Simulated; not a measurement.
All numbers below come from an electronic-structure code, DFT PBE, scalar-relativistic, plane waves, PAW. Cutoff 420 eV, Γ-centred meshes of about 0.25 Å⁻¹ or finer for metals and 0.3 Å⁻¹ for insulators (2π included), Gaussian smearing. No spin polarisation.

Temperature and zero-point effects are left out.

Compare these two cells of KAl3Pb2, each relaxed at this level.

A.

```cif
data_structure
_symmetry_space_group_name_H-M 'R-3m:H'
_symmetry_Int_Tables_number 166
_cell_length_a 4.7951
_cell_length_b 4.7951
_cell_length_c 27.2465
_cell_angle_alpha 90.000
_cell_angle_beta 90.000
_cell_angle_gamma 120.000
_cell_volume 542.56
loop_
_atom_site_label
_atom_site_type_symbol
_atom_site_symmetry_multiplicity
_atom_site_Wyckoff_symbol
_atom_site_fract_x
_atom_site_fract_y
_atom_site_fract_z
_atom_site_occupancy
K1 K 3 a 0.00000 0.00000 0.00000 1
Al1 Al 6 c 0.33333 0.66667 0.80314 1
Al2 Al 3 b 0.66667 0.33333 0.83333 1
Pb1 Pb 6 c 0.33333 0.66667 0.90725 1
```

B.

```cif
data_structure
_symmetry_space_group_name_H-M 'P-3m1'
_symmetry_Int_Tables_number 164
_cell_length_a 4.8131
_cell_length_b 4.8131
_cell_length_c 8.7141
_cell_angle_alpha 90.000
_cell_angle_beta 90.000
_cell_angle_gamma 120.000
_cell_volume 174.83
loop_
_atom_site_label
_atom_site_type_symbol
_atom_site_symmetry_multiplicity
_atom_site_Wyckoff_symbol
_atom_site_fract_x
_atom_site_fract_y
_atom_site_fract_z
_atom_site_occupancy
K1 K 1 a 0.00000 0.00000 0.00000 1
Al1 Al 2 d 0.33333 0.66667 0.59928 1
Al2 Al 1 b 0.00000 0.00000 0.50000 1
Pb1 Pb 2 d 0.33333 0.66667 0.27229 1
```

Question: Which would you expect to be lower, and how large is the difference?

Answer: B is lower, by 6 meV/atom. A has space group R-3m (No. 166), 30.1 Å³/atom and no gap on its mesh; B has space group P-3m1 (No. 164), 29.1 Å³/atom and no gap. Counting all near atoms (those within 1.25 times the shortest distance at each site; a plus sign parts nearer from farther groups; a slash parts the counts of unlike sites), A has K 8, Al 10/6+6, Pb 4+3 and B has K 6+8, Al 10/6+6, Pb 4+3. The denser one is the lower, and pressure would at first widen the difference. Even the lower one lies +0.07 eV/atom against the reference forms of the elements (uncorrected), so neither is stable at this level. Both come from trial cells of a structure search.

For metals, differences of a few meV/atom aren't resolved. Spin–orbit coupling, which can matter for Pb, is left out. Cells relaxed within their symmetry can be saddle points.

Wall-clock times, where recorded: PBE cell relaxation (2 runs, 6 atoms), 41 to 49 s each on one thread; PBE phonon run, 2.9 min on 3 threads. They ran on Arm Neoverse V1. Launch command of the longest: `dft run input.yaml --threads 3 --pin off --max-ram 7680MiB --backend cpu --events-out ev --progress --plain --runs-dir out`. The times give a sense of scale, and aren't a controlled comparison. The hosts were shared, and the program was a development build.
